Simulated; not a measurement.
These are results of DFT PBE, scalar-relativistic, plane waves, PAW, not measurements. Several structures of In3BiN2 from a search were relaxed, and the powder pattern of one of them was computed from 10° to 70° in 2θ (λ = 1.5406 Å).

Cu Kα1 powder pattern (kinematic, no thermal factors).
| 2θ (°) | relative intensity |
| --- | --- |
| 15.69 | 5 |
| 23.62 | 5 |
| 30.36 | 13 |
| 31.40 | 30 |
| 31.68 | 29 |
| 34.35 | 100 |
| 38.83 | 19 |
| 44.45 | 13 |
| 50.94 | 9 |
| 53.95 | 24 |
| 56.54 | 1 |
| 58.15 | 23 |
| 59.69 | 2 |
| 63.17 | 2 |
| 63.76 | 4 |
| 63.92 | 24 |
| 65.53 | 15 |
| 66.01 | 2 |
| 66.16 | 4 |
| 68.43 | 3 |

Question: Which structure gives it?
A. Space group Amm2 (No. 38), orthorhombic, a = 3.478 Å, b = 6.508 Å, c = 10.756 Å. In on a site of symmetry mm2 is surrounded by 3 N at 2.16–2.24 Å and 2 Bi at 3.27 Å; Bi is surrounded by 6 In at 3.27–3.30 Å, 2 Bi at 3.48 Å, 1 N at 3.50 Å and 2 N at 3.76 Å; N on its first site is surrounded by 4 In at 2.16–2.23 Å; 2 more sites not described.
B. Space group P-3m1 (No. 164), trigonal, a = 3.397 Å, c = 11.290 Å. Around In on a site of symmetry 3m lie 3 N at 2.40 Å, 9 In at 3.35–3.40 Å and 3 Bi at 3.52 Å; Bi has 6 Bi at 3.40 Å and 6 In at 3.52 Å; N is surrounded by 6 In at 2.37–2.40 Å; 1 more site not described.
C. Space group Cmmm (No. 65), orthorhombic, a = 6.230 Å, b = 11.130 Å, c = 6.359 Å. In on a site of symmetry 2/m is surrounded by 2 In at 3.12 Å and 2 Bi at 3.19 Å; around Bi lie 6 In at 3.18–3.19 Å; N is surrounded by 1 N at 1.11 Å and 2 In at 3.16 Å; 1 more site not described.

Answer: B. Its strongest line, at 2θ = 34.35°, has d = λ/(2 sin θ) = 2.609 Å and is the (1 0 2) reflection of the conventional P-3m1 cell with a = 3.397 Å, c = 11.290 Å. The others have their strongest lines at 16.3° (Cmmm); 30.6° (Amm2). In energy it is the lowest of those shown.

These are computed cells and needn't be stable.

Run times: 3 of the runs behind this (PBE cell relaxation; inputs of 6 atoms) took 2.7 to 3.8 min of wall time each, on one thread of Arm Neoverse V1. Launch command: `dft run input.yaml --threads 1 --pin off --max-ram 2560MiB --backend cpu --events-out ev --progress --plain --runs-dir out`. The hosts were shared, so the times are rough. The program was a development build.
